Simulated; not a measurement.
An input:

```yaml
crystal:
  lattice:
    - [14.0, 0.0, 0.0]
    - [0.0, 14.4, 0.0]
    - [0.0, 0.0, 14.8]
  atoms:
    - { symbol: Mn, position: [0.5, 0.5, 0.5], spin: 5.0 }
  symmetry: { detect: false, time_reversal: true }
hamiltonian:
  xc: pbe
  pseudopotentials:
    kind: paw
    paw:
      Mn: "pseudopotentials/Mn.paw"
basis:
  ecutwfc: 420
  fft_grid_basis: typed
kpoints:
  mp_grid: { grid: [1, 1, 1], shift: [0, 0, 0] }
magnetization:
  spin_polarized: true
scf:
  occupations: { method: fermi_dirac, width: 0.01 }
output:
  write_density: true
  write_potential: true
  elf: true
  volumetric_format: npy
```

Terminal output

```
Engine: dft, aarch64-unknown-linux-gnu
Pseudopotentials: kind: paw
Pseudopotential: Mn, paw, valence charge 15, recommended cutoff 420 eV (normal) 
Functional definition: PBE
  parameter kappa = 0.804
  parameter beta = 0.06672455060314922
  exchange = pbe_x(kappa = kappa, mu = beta*pi^2/3)
  correlation = pbe_c(beta = beta)
Crystal: 1 atoms, lattice volume = 2983.680 Å³
Basis set: ecut = 420 eV, 58327 PW (Γ)
Bands: 14, of which v1, the nominal top of the filled ones, is band 8 counted from 1 (7 counted from 0)
Symmetry: 1 space group operations
k-points: 1
Non-local potential: Mn, projectors of the file, l = 0: 3, l = 1: 2, l = 2: 3, l = 3: 1
PAW form: soft (Blöchl's): semilocal exchange-correlation on the pseudo side does not see the compensation charge
PAW one-centre angular grid: Mn, 590 points (default); XC on 64 Gauss nodes
Initial density: superposition of atomic densities (neutral atoms: chi_scale 0, normalization atom)
Starting moments: Σ|m| = 5 μB on 1 of 1 site
Initial wavefunctions: pseudopotential atomic-orbital guess
Functional: x = pbe(κ = 0.804, μ = 0.2195149727645171), c = pbe(β = 0.06672455060314922)
iter 1 solved again at ethr=8.09e-4 eV; its pass at ethr=3.10e-3 eV (dr2=1.21e-1 eV) is discarded
SCF iter   1: F=—  HF=-3895.018417 eV  |F-HF|=—  |Δ(HF+E_count)|=         —  Δρ=2.64e-3 (↑2.64e-3 ↓3.42e-4)  dr2=1.25e-1  dr2_m=5.83e-2  M=5.000 μB ∫|m|=5.083 μB  β_m=0.30  ethr=8.09e-4  ⟨swp⟩=1.0  Hψ=247  notcnv=0
Mixer restart at iter 1: flushing history
spin=Collinear: Resta preconditioning applied to the charge; magnetization (m = ρ↑ − ρ↓) channel mixes plain (no charge-response kernel on spin).
SCF iter   2: F=—  HF=-3894.956773 eV  |F-HF|=—  |Δ(HF+E_count)|=   6.16e-2  Δρ=9.61e-4 (↑9.61e-4 ↓4.00e-4)  dr2=1.02e-2  dr2_m=1.20e-2  M=5.000 μB ∫|m|=5.082 μB  β_m=0.38  ethr=8.09e-4  ⟨swp⟩=3.5  Hψ=61  notcnv=0
SCF iter   3: F=—  HF=-3894.955196 eV  |F-HF|=—  |Δ(HF+E_count)|=   1.58e-3  Δρ=2.72e-4 (↑2.72e-4 ↓2.47e-4)  dr2=4.66e-4  dr2_m=1.72e-3  M=5.000 μB ∫|m|=5.085 μB  β_m=0.60  ethr=6.83e-5  ⟨swp⟩=3.0  Hψ=68  notcnv=0
SCF iter   4: F=—  HF=-3894.956445 eV  |F-HF|=—  |Δ(HF+E_count)|=   1.25e-3  Δρ=6.20e-6 (↑4.51e-6 ↓6.20e-6)  dr2=9.92e-7  dr2_m=6.59e-7  M=5.000 μB ∫|m|=5.089 μB  β_m=0.65  ethr=3.11e-6  ⟨swp⟩=4.0  Hψ=67  notcnv=0
SCF iter   5: F=—  HF=-3894.956449 eV  |F-HF|=—  |Δ(HF+E_count)|=   3.59e-6  Δρ=2.58e-6 (↑2.58e-6 ↓1.92e-6)  dr2=1.86e-7  dr2_m=9.69e-8  M=5.000 μB ∫|m|=5.089 μB  β_m=0.82  ethr=6.61e-9  ⟨swp⟩=2.5  Hψ=44  notcnv=0
iter 6 met the thresholds in force, and the SCF goes on: an eigenvalue changes by 0.18 meV, over its tolerance of 0.06 meV (output.eigenvalues, Limitations)
SCF iter   6: F=-3894.956449 eV  HF=-3894.956449 eV  |F-HF|=2.50e-9  |Δ(HF+E_count)|=   4.57e-7  Δρ=3.68e-7 (↑3.68e-7 ↓2.23e-7)  dr2=8.92e-9  dr2_m=1.38e-9  M=5.000 μB ∫|m|=5.090 μB  β_m=0.77  ethr=6.67e-10  ⟨swp⟩=4.0  Hψ=107  notcnv=0
SCF iter   7: F=-3894.956449 eV  HF=-3894.956449 eV  |F-HF|=3.96e-10  |Δ(HF+E_count)|=   1.46e-9  Δρ=1.33e-7 (↑1.33e-7 ↓9.32e-8)  dr2=1.45e-9  dr2_m=1.99e-10  M=5.000 μB ∫|m|=5.090 μB  ethr=5.95e-11  ⟨swp⟩=1.0  Hψ=71  notcnv=0
SCF 1 converged in 7 iterations: F = -3894.956449 eV  dr2 = 1.45e-9
iteration 7: the least curvature of the free energy that was read at this close is 0.232 (0.429 in the run's own bands): not negative
WARN: The output density's exchange-correlation potential varies sharply where the density is thin. Do not read a vacuum level from v_tot or v_xc, or from such a field of the output density. On a cell that repeats whose density bears no net charge and no dipole along the vacuum's axis use v_es (v_loc + v_h of the components); under efield.dipole_correction with no amplitude use v_es + v_field, which holds any external_charges[].barrier, or the levels of the report's work_function block, which leave it out; under a non-zero efield.amplitude the vacuum is tilted and has no level; on a cell that repeats and bears such a dipole with no correction it is tilted too, and efield.dipole_correction with no amplitude gives each side of its ramp a level where efield: is served; in a cell that repeats whose density bears a net charge (total_charge, or a fill off its count) it is curved and has none; of a slab under crystal.periodic whose density bears no net charge use v_es, which has a level on each side, short of where the two are joined; of another it falls or rises all the way out and has none; of a slab beside external_charges read slab_vacuum_level instead, which it has where they leave it neutral. The grid or the basis barely resolves most such structure, and the values can differ between equally converged runs; as a rule a tighter scf.convergence.dr2_threshold does not remove it. Where the density itself ripples (under the LDA too) a higher basis.ecutwfc lessens it. The files hold the spikes' plane waves up to the density's cutoff. Files: v_tot_of_output_density and the like, and their columns of v_z.tsv (output.write_potential); v_xc_of_output_density and the like, and their columns of v_comp_z.tsv (output.write_potential_components). Measured: with its Gaussian average of σ = 0.25 Å subtracted twice, the exchange-correlation potential is over 0.1 eV at 7122 of the grid points where the equally averaged density (valence and model cores) is under 1e-3 e/Å³, and 5.20 eV at the most among them, at an averaged density of 7.9e-5 e/Å³. The input density's (outcome.potential() and, of a run that writes arrays, v_tot and v_xc) is over 0.1 eV, so measured, at 7018 points of its own thin density, 5.20 eV at the most. See output.write_potential in the manual, Limitations
SCF converged after 7 iterations
an eigenvalue changed by more than its tolerance at an iteration that met the thresholds in force, so the SCF went on 1 time: the last check found none over its tolerance
Magnetization: 5.0000 μB (10.0000 up, 5.0000 down)
Absolute magnetization: 5.0896 μB (∫|ρ↑−ρ↓|, with the PAW one-centre terms)
Spin contamination: 0.0121 ħ² per cell (⟨S²⟩ above its minimum at these occupations)
Per-site moments (μB) at R_I (Å): [(5.0000668416718765, 5.775)]
Free energy (F): -3894.956449 eV
Harris-Foulkes:  -3894.956449 eV  (|F-HF|=3.96e-10)
Internal energy: -3894.956449 eV  (E = F + TS)
E sigma→0 (E₀):  -3894.956449 eV
Fermi energy:    -4.014315 eV
--- Per-component energies (eV) ---
  E_band       = -539.804932
  E_kinetic    = 288.276288
  E_local      = -4772.586028  (includes V_loc(G=0)·N_el)
  E_nonlocal   = 253.733035
  E_hartree    = 2065.807106
  E_xc         = -106.043705
  E_vxc        = -135.095592  (∫ρ·V_xc dr)
  E_paw        = -1305.123332  (= ΣΔE_a)
  E_vpaw       = -305.747666  (= ΣTr[D̂ρ^β])
  E_aug_tail   = -0.000010  (compensation charges beyond the density's cutoff)
  E_ewald      = -319.019804
  E_smearing   = -0.000000  (= −TS)
  E_closure    = -0.000000  (closes the sum)
  Σ components = -3894.956449   (vs F -3894.956449, Δ=0.00e0)
--- Band table (eV) ---
  k-point 0 ↑: bands = ["-87.2377", "-55.9469", "-55.9469", "-55.9468", "-8.0346", "-8.0346", "-8.0346", "-8.0345", "-8.0345", "-5.3941", "-1.4319", "-1.4315", "-1.4308", "-0.0834"]
  k-point 0 ↓: bands = ["-82.0976", "-50.9042", "-50.9042", "-50.9041", "-4.3499", "-3.6627", "-3.6627", "-3.6627", "-3.6627", "-3.6627", "-1.0513", "-1.0500", "-1.0484", "-0.1182"]
```

Command:

```sh
dft run input.yaml --threads 4 --pin off --max-ram 8192MiB --backend cpu --events-out ev --progress --plain --runs-dir out
```

On 4 threads of Arm Neoverse V2 (shared host) this took about 13 s of wall time and 44 s of CPU time, with 1.5 GiB at the peak.
